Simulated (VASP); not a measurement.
# InP (F-43m) in VASP: settings compared

Aim: see how the results for InP move with the level of theory and the settings. Levels: HSE06, PBEsol+D4. Tasks: single point, relaxation of cell and atoms.

All numbers are computed with VASP 6.6.1; they aren't measurements. Logs are shortened: lines on timing, memory, paths and dates and some standing lists are left out, and cuts for length are marked.

**Measured values to compare with.**

A printed reference work, data compilation reports, for a bulk crystal of InP at 1.6 K: band gap 1.4236 eV (direct).

How close the calculation comes is told below.

## 1. The cell of the first run

It takes space group F-43m (No. 216, cubic). The conventional cell has a = 5.861 Å, b = 5.861 Å, c = 5.861 Å, α = 90.00°, β = 90.00°, γ = 90.00°. Within 3.3 Å of In (site symmetry -43m) lie 4 P at 2.54 Å. Within 3.3 Å of P (site symmetry -43m) lie 4 In at 2.54 Å.

## 2. Single point, HSE06

File POSCAR:

```
InP
1.0
    0.0000000000      2.9305000000      2.9305000000
    2.9305000000      0.0000000000      2.9305000000
    2.9305000000      2.9305000000      0.0000000000
In P
1 1
Direct
    0.0000000000      0.0000000000      0.0000000000
    0.7500000000      0.7500000000      0.7500000000
```

File INCAR.step1:

```
SYSTEM = InP
PREC     = Accurate       ! precision mode
ENCUT    = 400            ! plane-wave cutoff, eV
EDIFF    = 1E-5           ! SCF threshold, eV
ISMEAR   = 0              ! smearing method
SIGMA    = 0.01           ! smearing width, eV
LREAL    = .FALSE.        ! projectors in reciprocal space
LASPH    = .TRUE.         ! aspherical terms in the spheres
NELM     = 120            ! most SCF steps
ALGO     = Normal         ! electronic algorithm
ISIF     = 2              ! what is computed and relaxed
LWAVE    = .TRUE.         ! write WAVECAR
GGA      = PE             ! functional
NBANDS   = 16             ! bands
GGA_COMPAT= .FALSE.
```

File INCAR.step2:

```
SYSTEM = InP
PREC     = Accurate       ! precision mode
ENCUT    = 400            ! plane-wave cutoff, eV
EDIFF    = 1E-6           ! SCF threshold, eV
ISMEAR   = 0              ! smearing method
SIGMA    = 0.01           ! smearing width, eV
LREAL    = .FALSE.        ! projectors in reciprocal space
LASPH    = .TRUE.         ! aspherical terms in the spheres
NELM     = 120            ! most SCF steps
ALGO     = Normal         ! electronic algorithm
ISIF     = 2              ! what is computed and relaxed
LWAVE    = .FALSE.        ! write WAVECAR
LCHARG   = .TRUE.         ! write CHGCAR
GGA      = PE             ! functional
LHFCALC  = .TRUE.         ! exact exchange
HFSCREEN = 0.2079         ! screening, 1/A
PRECFOCK = Normal       
LELF     = .TRUE.         ! ELF
LVHAR    = .TRUE.       
ISTART   = 1            
NBANDS   = 16             ! bands
GGA_COMPAT= .FALSE.
```

File KPOINTS:

```
regular mesh
0
G
  4 4 4
  0 0 0
```

Potentials or basis: VASP PAW PBE potentials, release 64 (In_d, P).

Started as:

```console
cat potpaw_PBE.64/In_d/POTCAR potpaw_PBE.64/P/POTCAR > POTCAR
cp INCAR.step1 INCAR
mpirun -np 1 vasp_std > vasp.out
cp INCAR.step2 INCAR
mpirun -np 1 vasp_std > vasp.out
```

OUTCAR:

```text
SYSTEM = InP
   PREC = Accurate
   ENCUT = 400
   EDIFF = 1E-6
   ISMEAR = 0
   LREAL = .FALSE.
   LASPH = .TRUE.
   NELM = 120
   ISIF = 2
   GGA = PE
   LHFCALC = .TRUE.
   HFSCREEN = 0.2079
   PRECFOCK = Normal
   ISTART = 1

 ion  position               nearest neighbor table
   1  0.000  0.000  0.000-   2 2.54   2 2.54   2 2.54   2 2.54
   2  0.750  0.750  0.750-   1 2.54   1 2.54   1 2.54   1 2.54

  LATTYP: Found a face centered cubic cell.
 ALAT       =     5.8610000000

  Lattice vectors:

 A1 = (   0.0000000000,   2.9305000000,   2.9305000000)
 A2 = (   2.9305000000,   0.0000000000,   2.9305000000)
 A3 = (   2.9305000000,   2.9305000000,   0.0000000000)

Analysis of symmetry for initial positions (statically):
=====================================================================
 Subroutine PRICEL returns:
 Original cell was already a primitive cell.

 Routine SETGRP: Setting up the symmetry group for a
 face centered cubic supercell.

 Subroutine GETGRP returns: Found 24 space group operations
 (whereof 24 operations were pure point group operations)
 out of a pool of 48 trial point group operations.

The static configuration has the point symmetry T_d .

Analysis of symmetry for dynamics (positions and initial velocities):
=====================================================================
 Subroutine PRICEL returns:
 Original cell was already a primitive cell.

 Routine SETGRP: Setting up the symmetry group for a
 face centered cubic supercell.

 Subroutine GETGRP returns: Found 24 space group operations
 (whereof 24 operations were pure point group operations)
 out of a pool of 48 trial point group operations.

The dynamic configuration has the point symmetry T_d .

 Subroutine INISYM returns: Found 24 space group operations
 (whereof 24 operations are pure point group operations),
 and found     1 'primitive' translations

----------------------------------------------------------------------------------------

                                     Primitive cell

  volume of cell :      50.3333

  direct lattice vectors                    reciprocal lattice vectors
     0.000000000  2.930500000  2.930500000    -0.170619348  0.170619348  0.170619348
     2.930500000  0.000000000  2.930500000     0.170619348 -0.170619348  0.170619348
     2.930500000  2.930500000  0.000000000     0.170619348  0.170619348 -0.170619348

  length of vectors
     4.144352845  4.144352845  4.144352845     0.295521380  0.295521380  0.295521380

  position of ions in fractional coordinates (direct lattice)
     0.000000000  0.000000000  0.000000000
     0.750000000  0.750000000  0.750000000

  ion indices of the primitive-cell ions
   primitive index   ion index
                 1           1
                 2           2

----------------------------------------------------------------------------------------

 KPOINTS: regular mesh

Automatic generation of k-mesh.
 Grid dimensions read from file:
 generate k-points for:    4    4    4

 Generating k-lattice:

  Cartesian coordinates                     Fractional coordinates (reciprocal lattice)
    -0.042654837  0.042654837  0.042654837     0.250000000  0.000000000  0.000000000
     0.042654837 -0.042654837  0.042654837     0.000000000  0.250000000  0.000000000
     0.042654837  0.042654837 -0.042654837     0.000000000  0.000000000  0.250000000

  Length of vectors
     0.073880345  0.073880345  0.073880345

  Shift w.r.t. Gamma in fractional coordinates (k-lattice)
     0.000000000  0.000000000  0.000000000

 Subroutine IBZKPT returns following result:
 ===========================================

 Found      8 irreducible k-points:

 Following reciprocal coordinates:
            Coordinates               Weight
  0.000000  0.000000  0.000000      1.000000
  0.250000  0.000000  0.000000      8.000000
  0.500000  0.000000  0.000000      4.000000
  0.250000  0.250000  0.000000      6.000000
  0.500000  0.250000  0.000000     24.000000
 -0.250000  0.250000  0.000000     12.000000
  0.500000  0.500000  0.000000      3.000000
 -0.250000  0.500000  0.250000      6.000000
   k-points           NKPTS =      8   k-points in BZ     NKDIM =     64   number of bands    NBANDS=     16
   number of dos      NEDOS =    301   number of ions     NIONS =      2
   total plane-waves  NPLWV =  21952
   dimension x,y,z NGX =    28 NGY =   28 NGZ =   28
   dimension x,y,z NGXF=    56 NGYF=   56 NGZF=   56
   ions per type =               1   1
   NGX,Y,Z   is equivalent  to a cutoff of  11.23, 11.23, 11.23 a.u.
   NGXF,Y,Z  is equivalent  to a cutoff of  22.46, 22.46, 22.46 a.u.
 SYSTEM =  InP
   PREC   = accura    normal or accurate (medium, high low for compatibility)
   ISTART =      1    job   : 0-new  1-cont  2-samecut
   ICHARG =      0    charge: 1-file 2-atom 10-const
   ISPIN  =      1    spin polarized calculation?
   LNONCOLLINEAR =      F non collinear calculations
   LSORBIT =      F    spin-orbit coupling
   LASPH  =      T    aspherical Exc in radial PAW
   ENCUT  =  400.0 eV  29.40 Ry    5.42 a.u.   6.76  6.76  6.76*2*pi/ulx,y,z
   NELM   =    120;   NELMIN=  2; NELMDL=  0     # of ELM steps
   EDIFF  = 0.1E-05   stopping-criterion for ELM
   LREAL  =      F    real-space projection
   EDIFFG = 0.1E-04   stopping-criterion for IOM
   NSW    =      0    number of steps for IOM
   IBRION =     -1    ionic relax: 0-MD 1-quasi-New 2-CG
   NFREE  =      0    steps in history (QN), initial steepest desc. (CG)
   ISIF   =      2    stress and relaxation
   ISYM   =      3    0-nonsym 1-usesym 2-fastsym
   POTIM  = 0.5000    time-step for ionic-motion
   TEBEG  =    0.0;   TEEND  =   0.0 temperature during run
   PSTRESS=    0.0 pullay stress
   NELECT =      18.0000    total number of electrons
   NUPDOWN=      -1.0000    fix difference up-down
   EMIN   =  10.00;   EMAX   =-10.00  energy-range for DOS
   EFERMI =   0.00;   METHOD = LEGACY
   ISMEAR =     0;   SIGMA  =   0.01  broadening in eV -4-tet -1-fermi 0-gaus
   EFERMI_NEDOS =   21; number of points for ismear=-14 and -15
   IALGO  =     38    algorithm
   IMIX   =      1    mixing-type and parameters
     AMIX     =   0.40;   BMIX     =  1.00
     AMIX_MAG =   1.60;   BMIX_MAG =  1.00
  volume/ion in A,a.u.               =      25.17       169.83
  Fermi-wavevector in a.u.,A,eV,Ry     =   1.162021  2.195901 18.371846  1.350293
  Thomas-Fermi vector in A             =   2.298587
   LORBIT       =      0    0 simple, 1 ext, 2 COOP (PROOUT), +10 PAW based schemes
   GGA     = PE    functional components
   LHFCALC =     T    Hartree Fock is set to
   PRECFOCK=normal    Normal, Fast or Accurate (Low or Medium for compatibility)
   ENCUT4O =  -1.0   cutoff for four orbital integrals eV
   NKREDX  =     1    reduce k-point grid by
   NKREDY  =     1    reduce k-point grid by
   NKREDZ  =     1    reduce k-point grid by
   AEXX    =    0.2500 exact exchange contribution
   HFSCREEN=    0.2079 screening length (either q_TF or 0.3 A-1)
   HFSCREENC=   0.2079 screening length for correlation (either q_TF or 0.3 A-1)
   ENCUTFOCK=  -1.0 apply spherical cutoff to Coloumb kernel
   IVDW    =     0    specifies the selected vdW correction
   LEPSILON=     F    determine dielectric tensor
   LRPA    =     F    only Hartree local field effects (RPA)
 non-spin polarized calculation
 Gauss-broadening in eV      SIGMA  =   0.01
  energy-cutoff  :      400.00
  volume of cell :       50.33
 maximum number of plane-waves:       941
  NGX = 24; NGY = 24; NGZ = 24

 number of electron      17.9999990 magnetization

 Free energy of the ion-electron system (eV)
  ---------------------------------------------------
  ext. energy  EPLUGINS =         0.00000000
  ---------------------------------------------------
  free energy    TOTEN  =        -9.89488391 eV

  energy without entropy =       -9.89488391  energy(sigma->0) =       -9.89488391

 E-fermi :   4.8368     XC(G=0):  -7.7160

 val. band max:        4.7838393061   @ k =   0.0000   0.0000   0.0000
 cond. band min:       6.3183393997   @ k =   0.0000   0.0000   0.0000
 fundamental gap:      1.5345000935
 Fermi energy:         4.8367940517

 k-point     1 :       0.0000    0.0000    0.0000
  band No.  band energies     occupation
      1     -11.1161      2.00000
      2     -11.1161      2.00000
      3     -11.1161      2.00000
      4     -10.9553      2.00000
      5     -10.9553      2.00000
      6      -7.9397      2.00000
[... 8 lines left out ...]
     15      15.2852      0.00000
     16      15.2852      0.00000

 k-point     2 :       0.2500    0.0000    0.0000
  band No.  band energies     occupation
      1     -11.1746      2.00000
      2     -11.0923      2.00000
      3     -11.0923      2.00000
      4     -10.9529      2.00000
      5     -10.9529      2.00000
      6      -7.2038      2.00000
[... 8 lines left out ...]
     15      14.3427      0.00000
     16      14.8529      0.00000

 k-point     3 :       0.5000    0.0000    0.0000
  band No.  band energies     occupation
      1     -11.2290      2.00000
      2     -11.0758      2.00000
      3     -11.0758      2.00000
      4     -10.9427      2.00000
      5     -10.9427      2.00000
      6      -6.0642      2.00000
[... 8 lines left out ...]
     15      16.6238      0.00000
     16      16.6238      0.00000

 k-point     4 :       0.2500    0.2500    0.0000
  band No.  band energies     occupation
      1     -11.2150      2.00000
      2     -11.0642      2.00000
      3     -11.0642      2.00000
      4     -10.9781      2.00000
      5     -10.9383      2.00000
      6      -6.9599      2.00000
[... 8 lines left out ...]
     15      15.8812      0.00000
     16      18.0638      0.00000

 k-point     5 :       0.5000    0.2500    0.0000
  band No.  band energies     occupation
      1     -11.2537      2.00000
      2     -11.0521      2.00000
      3     -11.0404      2.00000
      4     -10.9754      2.00000
      5     -10.9351      2.00000
      6      -5.7797      2.00000
[... 8 lines left out ...]
     15      16.7684      0.00000
     16      18.0293      0.00000

 k-point     6 :      -0.2500    0.2500    0.0000
  band No.  band energies     occupation
      1     -11.2248      2.00000
      2     -11.0682      2.00000
      3     -11.0620      2.00000
      4     -10.9566      2.00000
      5     -10.9506      2.00000
      6      -6.2036      2.00000
[... 8 lines left out ...]
     15      16.3479      0.00000
     16      17.8821      0.00000

 k-point     7 :       0.5000    0.5000    0.0000
  band No.  band energies     occupation
      1     -11.2969      2.00000
      2     -11.0101      2.00000
      3     -11.0101      2.00000
      4     -11.0060      2.00000
      5     -10.9214      2.00000
      6      -5.3484      2.00000
[... 8 lines left out ...]
     15      16.7690      0.00000
     16      17.7978      0.00000

 k-point     8 :      -0.2500    0.5000    0.2500
  band No.  band energies     occupation
      1     -11.2634      2.00000
      2     -11.0539      2.00000
      3     -11.0181      2.00000
      4     -10.9761      2.00000
      5     -10.9411      2.00000
      6      -5.2672      2.00000
[... 8 lines left out ...]
     15      17.3682      0.00000
     16      17.9816      0.00000

------------------------ aborting loop because EDIFF is reached ----------------------------------------

  FORCE on cell =-STRESS in cart. coord.  units (eV):
  Direction    XX          YY          ZZ          XY          YZ          ZX
  --------------------------------------------------------------------------------------
  -------------------------------------------------------------------------------------
  Total        0.4839188      0.4839188      0.4839188     -0.0000000      0.0000000     -0.0000000
  in kB       15.4037997     15.4037997     15.4037997     -0.0000000      0.0000000     -0.0000000
  external PRESSURE =      15.4037997 kB  Pullay stress =       0.0000000 kB

 VOLUME and BASIS-vectors are now :
 -----------------------------------------------------------------------------
  energy-cutoff  :      400.00
  volume of cell :       50.33
      direct lattice vectors                 reciprocal lattice vectors
     0.000000000  2.930500000  2.930500000    -0.170619348  0.170619348  0.170619348
     2.930500000  0.000000000  2.930500000     0.170619348 -0.170619348  0.170619348
     2.930500000  2.930500000  0.000000000     0.170619348  0.170619348 -0.170619348

 POSITION                                       TOTAL-FORCE (eV/Angst)
 -----------------------------------------------------------------------------------
      0.00000      0.00000      0.00000         0.000000      0.000000      0.000000
      4.39575      4.39575      4.39575        -0.000000     -0.000000     -0.000000
 -----------------------------------------------------------------------------------
    total drift:                               -0.000092     -0.000099     -0.000056

  FREE ENERGIE OF THE ION-ELECTRON SYSTEM (eV)
  ---------------------------------------------------
  free  energy   TOTEN  =        -9.8948839126 eV

  energy  without entropy=       -9.8948839126  energy(sigma->0) =       -9.89488391
```

Run time: 4.4 min. Hardware: 1 thread of Intel Xeon 8481C, shared host; peak memory 0.26 GiB.

Results:

| Quantity | Value |
| --- | --- |
| Free energy | -9.8949 eV |
| Pressure | 1.5 GPa |
| Band gap on the k mesh | 1.53 eV |

Levels at points of the mesh, in eV from the valence-band top:
```csv
k point,band 7,band 8,band 9,band 10,band 11,band 12
"(0.00, 0.00, 0.00)",0.00,0.00,0.00,1.53,4.92,4.92
"(0.50, 0.00, 0.00)",-6.24,-1.06,-1.06,2.28,5.65,5.65
"(0.50, 0.50, 0.00)",-6.24,-2.54,-2.54,2.37,3.00,10.44
```

Caveat: the k points lie up to 0.46 Å⁻¹ apart; the PAW data sets were made with another functional, which shifts forces and pressure a little; spin-orbit coupling is left out, which moves the levels of the heavy elements.

(Continued in part 2 of 2.)
